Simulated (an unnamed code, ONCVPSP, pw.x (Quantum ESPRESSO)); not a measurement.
Equation-of-state test of one ONCV potential (Pa)

Pa, optimised norm-conserving Vanderbilt (ONCV), made with ONCVPSP 4.0.1.1 (patched build) (PBE, scalar-relativistic). Core [Xe] 4f14 5d10, reference 5f2 6s2 6p6 6d1 7s1 (charge +1). Waves: 6s+7s: rc 2.68 bohr, ncon 3, nbas 7, qcut 5.9 1/bohr, 2 projectors; 6p: rc 2.50 bohr, ncon 3, nbas 6, qcut 5.4 1/bohr, 1 projector; 6d: rc 3.10 bohr, ncon 4, nbas 8, qcut 2.7 1/bohr, 2 projectors, debl 1.5 Ha; 5f: rc 1.70 bohr, ncon 4, nbas 8, qcut 9.2 1/bohr, 2 projectors, debl 0.8 Ha. Local part: polynomial inside 1.65 bohr (lpopt 3, dvloc0 0 Ha). Core correction: Teter function, fcfact 4.25, rcfact 1.7.

Atomic tests: cutoffs needed: 35 Ha and 39 Ha (the cutoffs (Ha) at which the residual kinetic energy of the hardest occupied pseudo-wave falls to 1 and 0.1 mHa per electron); ghost test: no bound ghost flagged; GHOST(+) flagged for s at 54.0 eV; largest excitation error: -109 meV (all-electron minus pseudo) for 5f2 6s2 6p6 6d0 7s0, out of 4 test configurations.

Crystal test: fcc Pa in pw.x 7.5, no spin, 12³ k-points, Fermi–Dirac smearing 0.01 Ry, cutoffs 95/380 Ry. The reference is all-electron LAPW (unnamed code) with the same functional, mesh and smearing; V0 and B0 come from Birch–Murnaghan fits to the pressures at five volumes. Errors are pseudo minus all-electron; Δ is the rms difference of the E(V) curves that follow from these fits, minima aligned, over ±6 % about the mean V0. Mesh and smearing are coarse, so the numbers serve the comparison and aren't converged zero-temperature values; the lattice is a test structure that the element need not adopt.

All-electron: a0 = 4.665 Å (V0 = 25.38 Å³/atom), B0 = 92.7 GPa.

**Question.** How far does the potential miss the all-electron equation of state?

**Answer.** mean pressure error (GPa): +1.93; a0 (Å): 4.698; a0 error (%): +0.69; B0 error (%): -4.7; Δ (meV/atom): 10.4. This is a poor potential for the solid.

```csv
V (Å³/atom),P all-electron (GPa),P pseudo (GPa)
23.947,6.09,8.17
24.577,3.20,5.20
25.207,0.66,2.59
25.837,-1.58,0.27
26.467,-3.55,-1.78
```

**Question.** At the middle volume, how do free energy and pressure move when the wave cutoff is lowered (ecutrho kept at four times it)?

**Answer.**

```tsv
cutoff (Ry)	shift of F (meV/atom)	shift of P (GPa)
43	+1912.3	-23.49
57	+387.4	-13.70
76	+6.2	-0.62
```

Input at the middle volume:

```
&control
  calculation='scf', prefix='x', pseudo_dir='./', outdir='./tmp', tstress=.true., disk_io='none'
/
&system
  ibrav=0, nat=1, ntyp=1, ecutwfc=95, ecutrho=380, nbnd=14,
  occupations='smearing', smearing='fd', degauss=0.01
/
&electrons
  conv_thr=1e-09, mixing_beta=0.4, electron_maxstep=70
/
ATOMIC_SPECIES
Pa 1.0 Pa.UPF
CELL_PARAMETERS angstrom
  0.00000000 2.32718221 2.32718221
  2.32718221 0.00000000 2.32718221
  2.32718221 2.32718221 0.00000000
ATOMIC_POSITIONS crystal
Pa 0.0000 0.0000 0.0000
K_POINTS automatic
12 12 12 0 0 0
```

```bash
pw.x < Pa.scf.in > Pa.scf.out
```

Lines of the output:

```
Message from routine setup:
     using ibrav=0 with symmetry is DISCOURAGED, use correct ibrav instead
     lattice parameter (alat)  =       6.2193  a.u.
     unit-cell volume          =     170.1053 (a.u.)^3
     number of electrons       =        13.00
     number of Kohn-Sham states=           14
     kinetic-energy cutoff     =      95.0000  Ry
     charge density cutoff     =     380.0000  Ry
     scf convergence threshold =      1.0E-09
     Exchange-correlation= PBE
     number of k points=    72  Fermi-Dirac smearing, width (Ry)=  0.0100
     iteration #  1     ecut=    95.00 Ry     beta= 0.40
     total energy              =    -102.62924842 Ry
     estimated scf accuracy    <       1.44174033 Ry
     iteration #  2     ecut=    95.00 Ry     beta= 0.40
     total energy              =    -102.77546418 Ry
     estimated scf accuracy    <       0.05412449 Ry
     iteration #  3     ecut=    95.00 Ry     beta= 0.40
     total energy              =    -102.79952242 Ry
     estimated scf accuracy    <       0.02576786 Ry
     iteration #  4     ecut=    95.00 Ry     beta= 0.40
     total energy              =    -102.80455947 Ry
     estimated scf accuracy    <       0.00155013 Ry
     iteration #  5     ecut=    95.00 Ry     beta= 0.40
     total energy              =    -102.80372328 Ry
     estimated scf accuracy    <       0.00392135 Ry
     iteration #  6     ecut=    95.00 Ry     beta= 0.40
     total energy              =    -102.80467051 Ry
     estimated scf accuracy    <       0.00010305 Ry
     iteration #  7     ecut=    95.00 Ry     beta= 0.40
     total energy              =    -102.80467032 Ry
     estimated scf accuracy    <       0.00001536 Ry
     iteration #  8     ecut=    95.00 Ry     beta= 0.40
     total energy              =    -102.80467592 Ry
     estimated scf accuracy    <       0.00000435 Ry
     iteration #  9     ecut=    95.00 Ry     beta= 0.40
     total energy              =    -102.80467645 Ry
     estimated scf accuracy    <       0.00000014 Ry
     iteration # 10     ecut=    95.00 Ry     beta= 0.40
     total energy              =    -102.80467652 Ry
     estimated scf accuracy    <       0.00000002 Ry
     iteration # 11     ecut=    95.00 Ry     beta= 0.40
     total energy              =    -102.80467651 Ry
     estimated scf accuracy    <       0.00000002 Ry
     iteration # 12     ecut=    95.00 Ry     beta= 0.40
     total energy              =    -102.80467650 Ry
     estimated scf accuracy    <       0.00000001 Ry
     iteration # 13     ecut=    95.00 Ry     beta= 0.40
     total energy              =    -102.80467651 Ry
     estimated scf accuracy    <       0.00000002 Ry
     iteration # 14     ecut=    95.00 Ry     beta= 0.40
     total energy              =    -102.80467651 Ry
     estimated scf accuracy    <       0.00000001 Ry
     iteration # 15     ecut=    95.00 Ry     beta= 0.40
     total energy              =    -102.80467651 Ry
     estimated scf accuracy    <          2.0E-09 Ry
     iteration # 16     ecut=    95.00 Ry     beta= 0.40
     total energy              =    -102.80467651 Ry
     estimated scf accuracy    <          1.1E-09 Ry
     iteration # 17     ecut=    95.00 Ry     beta= 0.40
     the Fermi energy is    20.2928 ev
!    total energy              =    -102.80467651 Ry
     estimated scf accuracy    <          9.3E-10 Ry
     smearing contrib. (-TS)   =      -0.00821698 Ry
     The total energy is F=E-TS. E is the sum of the following terms:
     one-electron contribution =       8.86149698 Ry
     hartree contribution      =       6.62457194 Ry
     xc contribution           =     -30.18702761 Ry
     ewald contribution        =     -88.09550084 Ry
     convergence has been achieved in  17 iterations
          total   stress  (Ry/bohr**3)                   (kbar)     P=       25.94
     Message from routine punch:
     Nothing written, as per user request (disk_io='none')
```

The run at the middle volume (72 k-points, 17 iterations) took about 1.9 min on one core of a shared host (Neoverse-N1, 64 threads, 124 GiB, load 56).
